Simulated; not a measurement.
# TlBiS2: a single-point run

Wanted: a converged single-point run for TlBiS2, and a check of what comes out. The structure is shown as the input types it. The cell is built on a prototype (ordering on rocksalt) and needn't be the phase found in nature.

Method: density functional or hybrid calculation with the settings of its input, plane waves (as first typed).

1 further run of the same task is left out (for a known fault of the program).

### 1 The starting structure

Symmetry: R-3m, No. 166, trigonal system. Conventional cell: a = 4.123 Å, b = 4.123 Å, c = 22.255 Å, α = 90.00°, β = 90.00°, γ = 120.00°. Tl (site symmetry -3m) has 6 S at 3.20 Å as nearest neighbours. Bi (site symmetry -3m) is surrounded by 6 S at 2.85 Å. S (site symmetry 3m) is surrounded by 3 Bi at 2.85 Å and 3 Tl at 3.20 Å.

Structure file:

```xyz
4
Lattice="2.0615 1.1902 7.4183 -2.0615 1.1902 7.4183 0.0000 -2.3804 7.4183" Properties=species:S:1:pos:R:3 pbc="T T T"
Tl    2.0615    1.1902    7.4183
Bi    0.0000    0.0000   11.1274
S     0.0000    0.0000    5.2730
S     0.0000    0.0000   16.9818
```

### 2 Running it

The input, input.yaml:

```yaml
crystal:
  lattice:
    - [2.0614890848, 1.1902012781, 7.4182535731]
    - [-2.0614890848, 1.1902012781, 7.4182535731]
    - [0.0, -2.3804025561, 7.4182535731]
  atoms:
    - { symbol: Tl, position: [1.0, 0.0, 0.0] }
    - { symbol: Bi, position: [0.5, 0.5, 0.5] }
    - { symbol: S, position: [0.2369377339, 0.2369377339, 0.2369377339] }
    - { symbol: S, position: [0.7630622661, 0.7630622661, 0.7630622661] }
kpoints:
  mp_grid: { grid: [6, 6, 6] }
hamiltonian:
  xc: r2scan
scf:
  occupations: { method: fixed }
  n_extra_bands: 5
  max_iter: 94
output:
  forces: true
  stress: true
  eigenvalues: true
basis:
  ecutwfc: 120
```

Launch:

```
$ dft run input.yaml --threads 4 --pin off --max-ram 3686MiB --backend cpu --events-out ev --progress --plain --runs-dir out
```

**Question.** How will this run end, and is anything wrong with its input?

This run ends as converged, with warnings (cutoff below recommended). Its log warns: «basis.ecutwfc = 120 eV is below the records' recommended 500 eV ...»

Look at the input: basis.ecutwfc is 120. The cutoff lies far under what these potentials need. The potentials' recommended cutoff is 500 eV.

The test: delete basis.ecutwfc (the default then holds).

Time and hardware: of two timed runs behind this (inputs of 4 atoms), the shorter took 1.1 s of wall time and the longer 5 s, on 4 threads of Arm Neoverse V1. Among them: r2SCAN single point, 5 s. The hosts were shared with other jobs. The program was a development build.
